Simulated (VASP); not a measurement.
# MnS: energy against the angle between moments

MnS, P6_3mc (no. 186), 4 atoms in the cell. PBE, DFT+U, constrained local moments; PAW potentials Mn_pv, S (PBE set).

I_CONSTRAINED_M: 4; LAMBDA: 10; U: 4 eV on Mn d; LDAUTYPE: 2.

## Input

INCAR.step1:
```
SYSTEM = MnS
PREC = Accurate
ENCUT = 450
EDIFF = 1E-4
NELM = 200
ALGO = All
ISMEAR = 0
SIGMA = 0.05
LREAL = .FALSE.
LASPH = .TRUE.
LMAXMIX = 4
LORBIT = 11
LWAVE = .TRUE.
LCHARG = .TRUE.
GGA = PE
LNONCOLLINEAR = .TRUE.
ISYM = -1
GGA_COMPAT = .FALSE.
I_CONSTRAINED_M = 4
RWIGS = 1.34 1.01
NBANDS = 56
AMIX = 0.2
BMIX = 1E-4
AMIX_MAG = 0.8
BMIX_MAG = 1E-4
LDAU = .TRUE.
LDAUTYPE = 2
LDAUL = 2 -1
LDAUU = 4 0
LDAUJ = 0 0
LDAUPRINT = 1
MAGMOM = 5 0 0 5 0 0 0 0 0 0 0 0
M_CONSTR = 5 0 0 5 0 0 0 0 0 0 0 0
LAMBDA = 1.0
```

INCAR.step2, as INCAR.step1 but for:
```
- EDIFF = 1E-4
- LWAVE = .TRUE.
- LCHARG = .TRUE.
- LAMBDA = 1.0
+ EDIFF = 1E-6
+ LWAVE = .FALSE.
+ LCHARG = .FALSE.
+ LAMBDA = 10
+ ISTART = 1
+ ICHARG = 1
```

INCAR.step3:
```
SYSTEM = MnS
PREC = Accurate
ENCUT = 450
EDIFF = 1E-4
NELM = 200
ALGO = All
ISMEAR = 0
SIGMA = 0.05
LREAL = .FALSE.
LASPH = .TRUE.
LMAXMIX = 4
LORBIT = 11
LWAVE = .TRUE.
LCHARG = .TRUE.
GGA = PE
LNONCOLLINEAR = .TRUE.
ISYM = -1
GGA_COMPAT = .FALSE.
I_CONSTRAINED_M = 4
RWIGS = 1.34 1.01
NBANDS = 56
AMIX = 0.2
BMIX = 1E-4
AMIX_MAG = 0.8
BMIX_MAG = 1E-4
LDAU = .TRUE.
LDAUTYPE = 2
LDAUL = 2 -1
LDAUU = 4 0
LDAUJ = 0 0
LDAUPRINT = 1
MAGMOM = 4.8296 1.2941 0 4.8296 -1.2941 0 0 0 0 0 0 0
M_CONSTR = 4.8296 1.2941 0 4.8296 -1.2941 0 0 0 0 0 0 0
LAMBDA = 1.0
```

INCAR.step4, as INCAR.step3 but for:
```
- EDIFF = 1E-4
- LWAVE = .TRUE.
- LCHARG = .TRUE.
- LAMBDA = 1.0
+ EDIFF = 1E-6
+ LWAVE = .FALSE.
+ LCHARG = .FALSE.
+ LAMBDA = 10
+ ISTART = 1
+ ICHARG = 1
```

INCAR.step5:
```
SYSTEM = MnS
PREC = Accurate
ENCUT = 450
EDIFF = 1E-4
NELM = 200
ALGO = All
ISMEAR = 0
SIGMA = 0.05
LREAL = .FALSE.
LASPH = .TRUE.
LMAXMIX = 4
LORBIT = 11
LWAVE = .TRUE.
LCHARG = .TRUE.
GGA = PE
LNONCOLLINEAR = .TRUE.
ISYM = -1
GGA_COMPAT = .FALSE.
I_CONSTRAINED_M = 4
RWIGS = 1.34 1.01
NBANDS = 56
AMIX = 0.2
BMIX = 1E-4
AMIX_MAG = 0.8
BMIX_MAG = 1E-4
LDAU = .TRUE.
LDAUTYPE = 2
LDAUL = 2 -1
LDAUU = 4 0
LDAUJ = 0 0
LDAUPRINT = 1
MAGMOM = 4.3301 2.5 0 4.3301 -2.5 0 0 0 0 0 0 0
M_CONSTR = 4.3301 2.5 0 4.3301 -2.5 0 0 0 0 0 0 0
LAMBDA = 1.0
```

INCAR.step6, as INCAR.step5 but for:
```
- EDIFF = 1E-4
- LWAVE = .TRUE.
- LCHARG = .TRUE.
- LAMBDA = 1.0
+ EDIFF = 1E-6
+ LWAVE = .FALSE.
+ LCHARG = .FALSE.
+ LAMBDA = 10
+ ISTART = 1
+ ICHARG = 1
```

INCAR.step7:
```
SYSTEM = MnS
PREC = Accurate
ENCUT = 450
EDIFF = 1E-4
NELM = 200
ALGO = All
ISMEAR = 0
SIGMA = 0.05
LREAL = .FALSE.
LASPH = .TRUE.
LMAXMIX = 4
LORBIT = 11
LWAVE = .TRUE.
LCHARG = .TRUE.
GGA = PE
LNONCOLLINEAR = .TRUE.
ISYM = -1
GGA_COMPAT = .FALSE.
I_CONSTRAINED_M = 4
RWIGS = 1.34 1.01
NBANDS = 56
AMIX = 0.2
BMIX = 1E-4
AMIX_MAG = 0.8
BMIX_MAG = 1E-4
LDAU = .TRUE.
LDAUTYPE = 2
LDAUL = 2 -1
LDAUU = 4 0
LDAUJ = 0 0
LDAUPRINT = 1
MAGMOM = 3.5355 3.5355 0 3.5355 -3.5355 0 0 0 0 0 0 0
M_CONSTR = 3.5355 3.5355 0 3.5355 -3.5355 0 0 0 0 0 0 0
LAMBDA = 1.0
```

INCAR.step8, as INCAR.step7 but for:
```
- EDIFF = 1E-4
- LWAVE = .TRUE.
- LCHARG = .TRUE.
- LAMBDA = 1.0
+ EDIFF = 1E-6
+ LWAVE = .FALSE.
+ LCHARG = .FALSE.
+ LAMBDA = 10
+ ISTART = 1
+ ICHARG = 1
```

INCAR.step9:
```
SYSTEM = MnS
PREC = Accurate
ENCUT = 450
EDIFF = 1E-4
NELM = 200
ALGO = All
ISMEAR = 0
SIGMA = 0.05
LREAL = .FALSE.
LASPH = .TRUE.
LMAXMIX = 4
LORBIT = 11
LWAVE = .TRUE.
LCHARG = .TRUE.
GGA = PE
LNONCOLLINEAR = .TRUE.
ISYM = -1
GGA_COMPAT = .FALSE.
I_CONSTRAINED_M = 4
RWIGS = 1.34 1.01
NBANDS = 56
AMIX = 0.2
BMIX = 1E-4
AMIX_MAG = 0.8
BMIX_MAG = 1E-4
LDAU = .TRUE.
LDAUTYPE = 2
LDAUL = 2 -1
LDAUU = 4 0
LDAUJ = 0 0
LDAUPRINT = 1
MAGMOM = 2.5 4.3301 0 2.5 -4.3301 0 0 0 0 0 0 0
M_CONSTR = 2.5 4.3301 0 2.5 -4.3301 0 0 0 0 0 0 0
LAMBDA = 1.0
```

INCAR.step10, as INCAR.step9 but for:
```
- EDIFF = 1E-4
- LWAVE = .TRUE.
- LCHARG = .TRUE.
- LAMBDA = 1.0
+ EDIFF = 1E-6
+ LWAVE = .FALSE.
+ LCHARG = .FALSE.
+ LAMBDA = 10
+ ISTART = 1
+ ICHARG = 1
```

INCAR.step11:
```
SYSTEM = MnS
PREC = Accurate
ENCUT = 450
EDIFF = 1E-4
NELM = 200
ALGO = All
ISMEAR = 0
SIGMA = 0.05
LREAL = .FALSE.
LASPH = .TRUE.
LMAXMIX = 4
LORBIT = 11
LWAVE = .TRUE.
LCHARG = .TRUE.
GGA = PE
LNONCOLLINEAR = .TRUE.
ISYM = -1
GGA_COMPAT = .FALSE.
I_CONSTRAINED_M = 4
RWIGS = 1.34 1.01
NBANDS = 56
AMIX = 0.2
BMIX = 1E-4
AMIX_MAG = 0.8
BMIX_MAG = 1E-4
LDAU = .TRUE.
LDAUTYPE = 2
LDAUL = 2 -1
LDAUU = 4 0
LDAUJ = 0 0
LDAUPRINT = 1
MAGMOM = 1.2941 4.8296 0 1.2941 -4.8296 0 0 0 0 0 0 0
M_CONSTR = 1.2941 4.8296 0 1.2941 -4.8296 0 0 0 0 0 0 0
LAMBDA = 1.0
```

INCAR.step12, as INCAR.step11 but for:
```
- EDIFF = 1E-4
- LWAVE = .TRUE.
- LCHARG = .TRUE.
- LAMBDA = 1.0
+ EDIFF = 1E-6
+ LWAVE = .FALSE.
+ LCHARG = .FALSE.
+ LAMBDA = 10
+ ISTART = 1
+ ICHARG = 1
```

INCAR.step13:
```
SYSTEM = MnS
PREC = Accurate
ENCUT = 450
EDIFF = 1E-4
NELM = 200
ALGO = All
ISMEAR = 0
SIGMA = 0.05
LREAL = .FALSE.
LASPH = .TRUE.
LMAXMIX = 4
LORBIT = 11
LWAVE = .TRUE.
LCHARG = .TRUE.
GGA = PE
LNONCOLLINEAR = .TRUE.
ISYM = -1
GGA_COMPAT = .FALSE.
I_CONSTRAINED_M = 4
RWIGS = 1.34 1.01
NBANDS = 56
AMIX = 0.2
BMIX = 1E-4
AMIX_MAG = 0.8
BMIX_MAG = 1E-4
LDAU = .TRUE.
LDAUTYPE = 2
LDAUL = 2 -1
LDAUU = 4 0
LDAUJ = 0 0
LDAUPRINT = 1
MAGMOM = 0 5 0 0 -5 0 0 0 0 0 0 0
M_CONSTR = 0 5 0 0 -5 0 0 0 0 0 0 0
LAMBDA = 1.0
```

INCAR.step14, as INCAR.step13 but for:
```
- EDIFF = 1E-4
- LWAVE = .TRUE.
- LCHARG = .TRUE.
- LAMBDA = 1.0
+ EDIFF = 1E-6
+ LWAVE = .FALSE.
+ LCHARG = .FALSE.
+ LAMBDA = 10
+ ISTART = 1
+ ICHARG = 1
```

KPOINTS:
```
k-points
0
Gamma
  5 5 3
```

POSCAR:
```
MnS
1.0
    3.9535769233      0.0000000000      0.0000000000
   -1.9767884617      3.4238980514      0.0000000000
    0.0000000000      0.0000000000      6.3425288600
Mn S
2 2
Direct
    0.6666666667      0.3333333333      0.4988446700
    0.3333333333      0.6666666667      0.9988446700
    0.3333333333      0.6666666667      0.6261543000
    0.6666666667      0.3333333333      0.1261543000
```

Commands (each step's output is kept before the next begins):
```
cat potpaw_PBE.64/Mn_pv/POTCAR potpaw_PBE.64/S/POTCAR > POTCAR
cp INCAR.step1 INCAR
mpirun -np 4 vasp_ncl > vasp.out
cp INCAR.step2 INCAR
mpirun -np 4 vasp_ncl > vasp.out
rm WAVECAR CHGCAR CHG
cp INCAR.step3 INCAR
mpirun -np 4 vasp_ncl > vasp.out
cp INCAR.step4 INCAR
mpirun -np 4 vasp_ncl > vasp.out
rm WAVECAR CHGCAR CHG
cp INCAR.step5 INCAR
mpirun -np 4 vasp_ncl > vasp.out
cp INCAR.step6 INCAR
mpirun -np 4 vasp_ncl > vasp.out
rm WAVECAR CHGCAR CHG
cp INCAR.step7 INCAR
mpirun -np 4 vasp_ncl > vasp.out
cp INCAR.step8 INCAR
mpirun -np 4 vasp_ncl > vasp.out
rm WAVECAR CHGCAR CHG
cp INCAR.step9 INCAR
mpirun -np 4 vasp_ncl > vasp.out
cp INCAR.step10 INCAR
mpirun -np 4 vasp_ncl > vasp.out
rm WAVECAR CHGCAR CHG
cp INCAR.step11 INCAR
mpirun -np 4 vasp_ncl > vasp.out
cp INCAR.step12 INCAR
mpirun -np 4 vasp_ncl > vasp.out
rm WAVECAR CHGCAR CHG
cp INCAR.step13 INCAR
mpirun -np 4 vasp_ncl > vasp.out
cp INCAR.step14 INCAR
mpirun -np 4 vasp_ncl > vasp.out
```

## Result

- Bilinear coupling (meV per cell): -82.4
- Biquadratic coupling (meV per cell): 3.3

Energy by angle between the two moments, penalty taken off:

| Angle set | Angle reached | Energy (meV per cell) | Penalty (meV) | Moment in the sphere (muB) |
|---|---|---|---|---|
| 0 | 0.0 | 0.0 | 0.00 | 4.57 |
| 30 | 30.0 | -10.7 | 0.05 | 4.56 |
| 60 | 60.1 | -40.0 | 0.14 | 4.55 |
| 90 | 90.1 | -79.9 | 0.19 | 4.53 |
| 120 | 120.1 | -120.6 | 0.15 | 4.51 |
| 150 | 150.1 | -152.3 | 0.07 | 4.50 |
| 180 | 180.0 | -166.4 | 0.00 | 4.49 |

DFT+U with 4 eV on Mn d.

The fit is E = E0 - J cos(angle) - B cos(angle)^2.

VASP 6.6.1 took 1564 s on 4 cores (Intel Xeon Platinum 8488C (Sapphire Rapids)), a shared host.
